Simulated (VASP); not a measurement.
# SrZrO3 in VASP: one cell, several levels of theory, part 2 of 3

VASP 6.6.1, plane waves, PAW.

## Step 4: Single point with LDA

Contents of INCAR:

```
ENCUT = 520.000000
SIGMA = 0.010000
EDIFF = 1.00e-07
GGA = CA
PREC = Accurate
IBRION = -1
ISIF = 2
ISMEAR = 0
NBANDS = 28
NELM = 120
NSW = 0
LASPH = .TRUE.
LCHARG = .FALSE.
LWAVE = .FALSE.
LREAL = .FALSE.
```

Contents of KPOINTS:

```
KPOINTS created by Atomic Simulation Environment
0
Gamma
6 6 6
0 0 0
```

Contents of KPOINTS_OPT:

```
special points
4
Reciprocal
0.0000000000 0.0000000000 0.0000000000 1
0.0000000000 0.5000000000 0.0000000000 1
0.5000000000 0.5000000000 0.0000000000 1
0.5000000000 0.5000000000 0.5000000000 1
```

Contents of POSCAR:

```
Sr Zr O
 1.0000000000000000
     4.1476675935041571    0.0000000000000000    0.0000000000000000
     0.0000000000000000    4.1476675935041571    0.0000000000000000
     0.0000000000000000    0.0000000000000000    4.1476675935041571
 Sr  Zr  O
   1   1   3
Cartesian
 -0.0000000000000000  0.0000000000000000  0.0000000000000000
  2.0738337967520790  2.0738337967520790  2.0738337967520790
  2.0738337967520790  2.0738337967520790  0.0000000000000000
  2.0738337967520790  0.0000000000000000  2.0738337967520790
  0.0000000000000000  2.0738337967520790  2.0738337967520790
```

The run uses the recommended LDA PAW datasets (40 valence electrons a neutral cell).

The run is started by

```console
$ mpirun -np 1 vasp_std
```

Standard output, without the iteration lines:

```text
POSCAR found type information on POSCAR SrZrO
 POSCAR found :  3 types and       5 ions
 LDA part: xc-table for (Slater(with rela. corr.)+CA(PZ))
 , standard interpolation
 POSCAR, INCAR and KPOINTS ok, starting setup
 FFT: planning ... GRIDC
 FFT: planning ... GRID_SOFT
 FFT: planning ... GRID
 WAVECAR not read
 entering main loop
 Start KPOINTS_OPT (optional k-point list driver)
k-point batch [1-4\4]
```

OSZICAR:

```text
N       E                     dE             d eps       ncg     rms          rms(c)
DAV:   1     0.297541318983E+03    0.29754E+03   -0.22504E+04  1120   0.143E+03
DAV:   2    -0.327174566942E+02   -0.33026E+03   -0.32026E+03  1356   0.360E+02
DAV:   3    -0.520044778562E+02   -0.19287E+02   -0.19222E+02  1804   0.792E+01
DAV:   4    -0.524285230930E+02   -0.42405E+00   -0.42340E+00  1572   0.100E+01
DAV:   5    -0.524367020070E+02   -0.81789E-02   -0.81777E-02  1604   0.115E+00    0.316E+01
DAV:   6    -0.454247867178E+02    0.70119E+01   -0.36377E+01  1388   0.355E+01    0.165E+01
DAV:   7    -0.452377141027E+02    0.18707E+00   -0.26007E+00  1488   0.900E+00    0.107E+01
DAV:   8    -0.451649276136E+02    0.72786E-01   -0.35105E-01  1300   0.437E+00    0.120E+00
DAV:   9    -0.451584381068E+02    0.64895E-02   -0.71149E-02  1612   0.152E+00    0.643E-01
DAV:  10    -0.451581128796E+02    0.32523E-03   -0.10918E-02  1628   0.734E-01    0.255E-01
DAV:  11    -0.451580345301E+02    0.78350E-04   -0.10450E-03  1376   0.237E-01    0.585E-02
DAV:  12    -0.451580286853E+02    0.58448E-05   -0.13864E-04  1468   0.854E-02    0.282E-02
DAV:  13    -0.451580270052E+02    0.16801E-05   -0.13184E-05  1528   0.255E-02    0.839E-03
DAV:  14    -0.451580269760E+02    0.29151E-07   -0.13838E-06  1576   0.890E-03    0.315E-03
DAV:  15    -0.451580269797E+02   -0.37189E-08   -0.12724E-07  1180   0.253E-03
   1 F= -.45158027E+02 E0= -.45158027E+02  d E =-.830136E-37
       N       E                     dE             ncg
DAV:   1     0.951466237198E+03   -0.43648E+04      224
DAV:   2    -0.317842286421E+03   -0.12693E+04      280
DAV:   3    -0.404209916652E+03   -0.86368E+02      368
DAV:   4    -0.406571310262E+03   -0.23614E+01      328
DAV:   5    -0.406618413420E+03   -0.47103E-01      304
DAV:   6    -0.406618845818E+03   -0.43240E-03      336
DAV:   7    -0.406618852601E+03   -0.67822E-05      308
DAV:   8    -0.406618852660E+03   -0.58910E-07      264
```

From OUTCAR:

```text
k-points           NKPTS =     20   k-points in BZ     NKDIM =     20   number of bands    NBANDS=     28

   NELECT =      40.0000    total number of electrons

   dimension x,y,z NGX =    32 NGY =   32 NGZ =   32
   dimension x,y,z NGXF=    64 NGYF=   64 NGZF=   64

  energy-cutoff  :      520.00
  volume of cell :       71.35
      direct lattice vectors                 reciprocal lattice vectors
     4.147667594  0.000000000  0.000000000     0.241099359  0.000000000  0.000000000
     0.000000000  4.147667594  0.000000000     0.000000000  0.241099359  0.000000000
     0.000000000  0.000000000  4.147667594     0.000000000  0.000000000  0.241099359

 k-points in reciprocal lattice and weights: KPOINTS created by Atomic Simulation Env
   0.00000000  0.00000000  0.00000000       0.005
   0.16666667  0.00000000  0.00000000       0.028
   0.33333333  0.00000000  0.00000000       0.028
   0.50000000  0.00000000  0.00000000       0.014
   0.16666667  0.16666667  0.00000000       0.056
   0.33333333  0.16666667  0.00000000       0.111
   0.50000000  0.16666667  0.00000000       0.056
   0.33333333  0.33333333  0.00000000       0.056
[... 12 more k-points ...]

 E-fermi :   3.5472

 k-point     1 :       0.0000    0.0000    0.0000
  band No.  band energies     occupation
      1     -43.0618      2.00000
      2     -29.7107      2.00000
      3     -21.4375      2.00000
      4     -21.4375      2.00000
      5     -21.4375      2.00000
      6     -12.8246      2.00000
      7     -12.4017      2.00000
      8     -12.4017      2.00000
      9     -11.7622      2.00000
     10     -11.7622      2.00000
     11     -11.7622      2.00000
     12       1.6482      2.00000
     13       1.6482      2.00000
     14       1.6482      2.00000
     15       2.4456      2.00000
     16       2.4456      2.00000
     17       2.4456      2.00000
     18       3.1685      2.00000
     19       3.1685      2.00000
     20       3.1685      2.00000
     21       6.6783      0.00000
     22       6.6783      0.00000
     23       6.6783      0.00000
     24       7.8305      0.00000
     25       8.2759      0.00000
     26       8.2759      0.00000
     27      11.2507      0.00000
     28      11.2508      0.00000

 k-point     2 :       0.1667    0.0000    0.0000
  band No.  band energies     occupation
      1     -43.0608      2.00000
      2     -29.7087      2.00000
      3     -21.5110      2.00000
      4     -21.4353      2.00000
      5     -21.4353      2.00000
      6     -12.9084      2.00000
      7     -12.3953      2.00000
      8     -12.2204      2.00000
      9     -11.7583      2.00000
     10     -11.7583      2.00000
     11     -11.5743      2.00000
     12       1.3042      2.00000
     13       1.5838      2.00000
     14       1.5838      2.00000
     15       2.1847      2.00000
     16       2.1847      2.00000
     17       2.2579      2.00000
     18       2.3729      2.00000
     19       3.1063      2.00000
     20       3.1063      2.00000
     21       6.7755      0.00000
     22       7.2999      0.00000
     23       7.2999      0.00000
     24       8.3866      0.00000
     25       8.6612      0.00000
     26       8.6719      0.00000
     27      11.2534      0.00000
     28      11.3135      0.00000

 k-point     3 :       0.3333    0.0000    0.0000
  band No.  band energies     occupation
      1     -43.0587      2.00000
      2     -29.7047      2.00000
      3     -21.6509      2.00000
      4     -21.4311      2.00000
      5     -21.4311      2.00000
      6     -13.1274      2.00000
      7     -12.3824      2.00000
      8     -11.7506      2.00000
      9     -11.7506      2.00000
     10     -11.6593      2.00000
     11     -11.3080      2.00000
     12       0.2735      2.00000
     13       1.4507      2.00000
     14       1.4507      2.00000
     15       1.4877      2.00000
     16       1.7535      2.00000
     17       1.7535      2.00000
     18       1.9283      2.00000
     19       3.0439      2.00000
     20       3.0439      2.00000
     21       6.9980      0.00000
     22       8.5483      0.00000
     23       8.5483      0.00000
     24       9.2558      0.00000
     25       9.4671      0.00000
     26       9.9834      0.00000
     27      10.7826      0.00000
     28      11.2545      0.00000

[... the tables of k-points 4 to 20 left out ...]

  Total       -2.4685214     -2.4685214     -2.4685214     -0.0000000     -0.0000000      0.0000000
  in kB      -55.4288214    -55.4288214    -55.4288214     -0.0000000     -0.0000000      0.0000000
  external PRESSURE =     -55.4288214 kB  Pullay stress =       0.0000000 kB

 POSITION                                       TOTAL-FORCE (eV/Angst)
 -----------------------------------------------------------------------------------
      0.00000      0.00000      0.00000         0.000000      0.000000      0.000000
      2.07383      2.07383      2.07383         0.000000      0.000000      0.000000
      2.07383      2.07383      0.00000         0.000000      0.000000      0.000000
      2.07383      0.00000      2.07383         0.000000      0.000000      0.000000
      0.00000      2.07383      2.07383         0.000000      0.000000      0.000000
 -----------------------------------------------------------------------------------
    total drift:                                0.000000     -0.000000     -0.000000

  FREE ENERGIE OF THE ION-ELECTRON SYSTEM (eV)
  ---------------------------------------------------
  free  energy   TOTEN  =       -45.1580269797 eV

  energy  without entropy=      -45.1580269797  energy(sigma->0) =      -45.15802698
```

It took 38 s on 1 MPI rank of Intel Xeon Platinum 8488C, shared host; peak memory 0.2 GiB.

The levels at the points of KPOINTS_OPT are read from vasprun.xml.

Levels at the named points, in eV from the top of band v (v: the last filled band by count, c: the next):

```tsv
point	v−1	v	c	c+1
Γ	-0.29	-0.29	3.22	3.22
X	-0.44	-0.44	3.67	5.82
M	-0.74	-0.07	5.81	5.81
R	0.00	0.00	6.01	6.01
```

LDA gives an indirect gap of 3.22 eV, from R to Γ; the least direct gap is 3.51 eV. Pressure: -5.54 GPa; the forces vanish within 0.01 eV/Å.

## Step 5: Single point with PBEsol

Edit INCAR of step 4 so:

```diff
@@ -3,3 +3,3 @@
 EDIFF = 1.00e-07
-GGA = CA
+GGA = PS
 PREC = Accurate
@@ -12,3 +12,4 @@
 LASPH = .TRUE.
-LCHARG = .FALSE.
+LCHARG = .TRUE.
+LELF = .TRUE.
 LWAVE = .FALSE.
```

KPOINTS is that of step 4.

KPOINTS_OPT is that of step 4.

POSCAR is that of step 4.

The run uses the recommended PBE PAW datasets (40 valence electrons a neutral cell).

The run is started by

```console
$ mpirun -np 1 vasp_std
```

Printed to the terminal (iteration lines stand in OSZICAR):

```text
POSCAR found type information on POSCAR SrZrO
 POSCAR found :  3 types and       5 ions
 -----------------------------------------------------------------------------
|                                                                             |
|                                                                             |
|     You enforced a specific xc type in the INCAR file but a different       |
|     I HOPE YOU KNOW WHAT YOU ARE DOING!                                     |
|                                                                             |
 -----------------------------------------------------------------------------

 LDA part: xc-table for (Slater+PW92), standard interpolation
 POSCAR, INCAR and KPOINTS ok, starting setup
 FFT: planning ... GRIDC
 FFT: planning ... GRID_SOFT
 FFT: planning ... GRID
 WAVECAR not read
 entering main loop
 Start KPOINTS_OPT (optional k-point list driver)
k-point batch [1-4\4]
```

OSZICAR:

```text
N       E                     dE             d eps       ncg     rms          rms(c)
DAV:   1     0.298453821371E+03    0.29845E+03   -0.22527E+04  1120   0.143E+03
DAV:   2    -0.299796293740E+02   -0.32843E+03   -0.31846E+03  1356   0.357E+02
DAV:   3    -0.494292712628E+02   -0.19450E+02   -0.19382E+02  1808   0.789E+01
DAV:   4    -0.498642979801E+02   -0.43503E+00   -0.43447E+00  1576   0.100E+01
DAV:   5    -0.498724431344E+02   -0.81452E-02   -0.81439E-02  1604   0.115E+00    0.316E+01
DAV:   6    -0.432981022601E+02    0.65743E+01   -0.33005E+01  1396   0.342E+01    0.163E+01
DAV:   7    -0.431833018061E+02    0.11480E+00   -0.22993E+00  1484   0.843E+00    0.107E+01
DAV:   8    -0.431453625317E+02    0.37939E-01   -0.31518E-01  1344   0.425E+00    0.109E+00
DAV:   9    -0.431388862586E+02    0.64763E-02   -0.66410E-02  1608   0.146E+00    0.688E-01
DAV:  10    -0.431392137184E+02   -0.32746E-03   -0.10688E-02  1612   0.754E-01    0.243E-01
DAV:  11    -0.431391591712E+02    0.54547E-04   -0.95000E-04  1388   0.228E-01    0.546E-02
DAV:  12    -0.431391906187E+02   -0.31448E-04   -0.12010E-04  1520   0.796E-02    0.317E-02
DAV:  13    -0.431391891063E+02    0.15125E-05   -0.93169E-06  1552   0.223E-02    0.136E-02
DAV:  14    -0.431391886055E+02    0.50076E-06   -0.15757E-06  1512   0.847E-03    0.576E-03
DAV:  15    -0.431391882553E+02    0.35019E-06   -0.35844E-07  1400   0.395E-03    0.898E-04
DAV:  16    -0.431391882303E+02    0.24997E-07   -0.63450E-08   788   0.151E-03
   1 F= -.43139188E+02 E0= -.43139188E+02  d E =-.628563-124
       N       E                     dE             ncg
DAV:   1     0.959763844674E+03   -0.43565E+04      224
DAV:   2    -0.305245549919E+03   -0.12650E+04      280
DAV:   3    -0.392106703652E+03   -0.86861E+02      368
DAV:   4    -0.394392412745E+03   -0.22857E+01      328
DAV:   5    -0.394441445305E+03   -0.49033E-01      316
DAV:   6    -0.394441865810E+03   -0.42050E-03      336
DAV:   7    -0.394441872137E+03   -0.63276E-05      316
DAV:   8    -0.394441872191E+03   -0.53823E-07      272
```

From OUTCAR:

```text
k-points           NKPTS =     20   k-points in BZ     NKDIM =     20   number of bands    NBANDS=     28

   NELECT =      40.0000    total number of electrons

   dimension x,y,z NGX =    32 NGY =   32 NGZ =   32
   dimension x,y,z NGXF=    64 NGYF=   64 NGZF=   64

  energy-cutoff  :      520.00
  volume of cell :       71.35
      direct lattice vectors                 reciprocal lattice vectors
     4.147667594  0.000000000  0.000000000     0.241099359  0.000000000  0.000000000
     0.000000000  4.147667594  0.000000000     0.000000000  0.241099359  0.000000000
     0.000000000  0.000000000  4.147667594     0.000000000  0.000000000  0.241099359

 k-points in reciprocal lattice and weights: KPOINTS created by Atomic Simulation Env
   0.00000000  0.00000000  0.00000000       0.005
   0.16666667  0.00000000  0.00000000       0.028
   0.33333333  0.00000000  0.00000000       0.028
   0.50000000  0.00000000  0.00000000       0.014
   0.16666667  0.16666667  0.00000000       0.056
   0.33333333  0.16666667  0.00000000       0.111
   0.50000000  0.16666667  0.00000000       0.056
   0.33333333  0.33333333  0.00000000       0.056
[... 12 more k-points ...]

 E-fermi :   3.7814

 k-point     1 :       0.0000    0.0000    0.0000
  band No.  band energies     occupation
      1     -43.1184      2.00000
      2     -29.7180      2.00000
      3     -21.3662      2.00000
      4     -21.3662      2.00000
      5     -21.3662      2.00000
      6     -12.8969      2.00000
      7     -12.4899      2.00000
      8     -12.4899      2.00000
      9     -11.6865      2.00000
     10     -11.6865      2.00000
     11     -11.6865      2.00000
     12       1.7999      2.00000
     13       1.7999      2.00000
     14       1.7999      2.00000
     15       2.6033      2.00000
     16       2.6033      2.00000
     17       2.6033      2.00000
     18       3.3232      2.00000
     19       3.3232      2.00000
     20       3.3232      2.00000
     21       6.8787      0.00000
     22       6.8787      0.00000
     23       6.8787      0.00000
     24       8.0329      0.00000
     25       8.4971      0.00000
     26       8.4971      0.00000
     27      11.3769      0.00000
     28      11.3769      0.00000

 k-point     2 :       0.1667    0.0000    0.0000
  band No.  band energies     occupation
      1     -43.1174      2.00000
      2     -29.7160      2.00000
      3     -21.4416      2.00000
      4     -21.3641      2.00000
      5     -21.3641      2.00000
      6     -12.9591      2.00000
      7     -12.4838      2.00000
      8     -12.3027      2.00000
      9     -11.6827      2.00000
     10     -11.6827      2.00000
     11     -11.5279      2.00000
     12       1.4573      2.00000
     13       1.7374      2.00000
     14       1.7374      2.00000
     15       2.3454      2.00000
     16       2.3454      2.00000
     17       2.4192      2.00000
     18       2.5260      2.00000
     19       3.2611      2.00000
     20       3.2611      2.00000
     21       6.9751      0.00000
     22       7.4962      0.00000
     23       7.4962      0.00000
     24       8.5915      0.00000
     25       8.8781      0.00000
     26       8.8907      0.00000
     27      11.3792      0.00000
     28      11.5107      0.00000

 k-point     3 :       0.3333    0.0000    0.0000
  band No.  band energies     occupation
      1     -43.1154      2.00000
      2     -29.7121      2.00000
      3     -21.5849      2.00000
      4     -21.3600      2.00000
      5     -21.3600      2.00000
      6     -13.1537      2.00000
      7     -12.4716      2.00000
      8     -11.7462      2.00000
      9     -11.6752      2.00000
     10     -11.6752      2.00000
     11     -11.2875      2.00000
     12       0.4241      2.00000
     13       1.6095      2.00000
     14       1.6095      2.00000
     15       1.6491      2.00000
     16       1.9158      2.00000
     17       1.9158      2.00000
     18       2.0949      2.00000
     19       3.1984      2.00000
     20       3.1984      2.00000
     21       7.1953      0.00000
     22       8.7387      0.00000
     23       8.7387      0.00000
     24       9.4730      0.00000
     25       9.6835      0.00000
     26      10.1769      0.00000
     27      10.9865      0.00000
     28      11.3788      0.00000

[... the tables of k-points 4 to 20 left out ...]

  Total       -0.7334263     -0.7334263     -0.7334263      0.0000000     -0.0000000      0.0000000
  in kB      -16.4685459    -16.4685459    -16.4685459      0.0000000     -0.0000000      0.0000000
  external PRESSURE =     -16.4685459 kB  Pullay stress =       0.0000000 kB

 POSITION                                       TOTAL-FORCE (eV/Angst)
 -----------------------------------------------------------------------------------
      0.00000      0.00000      0.00000         0.000000      0.000000      0.000000
      2.07383      2.07383      2.07383         0.000000      0.000000      0.000000
      2.07383      2.07383      0.00000         0.000000      0.000000      0.000000
      2.07383      0.00000      2.07383         0.000000      0.000000      0.000000
      0.00000      2.07383      2.07383         0.000000      0.000000      0.000000
 -----------------------------------------------------------------------------------
    total drift:                                0.000000     -0.000000     -0.000000

  FREE ENERGIE OF THE ION-ELECTRON SYSTEM (eV)
  ---------------------------------------------------
  free  energy   TOTEN  =       -43.1391882303 eV

  energy  without entropy=      -43.1391882303  energy(sigma->0) =      -43.13918823
```

Run time: 41 s. Hardware: 1 MPI rank of Intel Xeon Platinum 8488C, shared host; peak memory 0.2 GiB.

The levels at the points of KPOINTS_OPT are read from vasprun.xml.

Near the gap, in eV above the top of the last filled band v; c is the band after it:

```tsv
point	v−1	v	c	c+1
Γ	-0.29	-0.29	3.26	3.26
X	-0.44	-0.44	3.71	5.85
M	-0.74	-0.07	5.84	5.84
R	0.00	0.00	6.05	6.05
```

The PBEsol gap is 3.26 eV and indirect (R to Γ), with 3.56 eV as the least direct one. Pressure: -1.65 GPa; the forces vanish within 0.01 eV/Å.

[end of part 2 of 3]
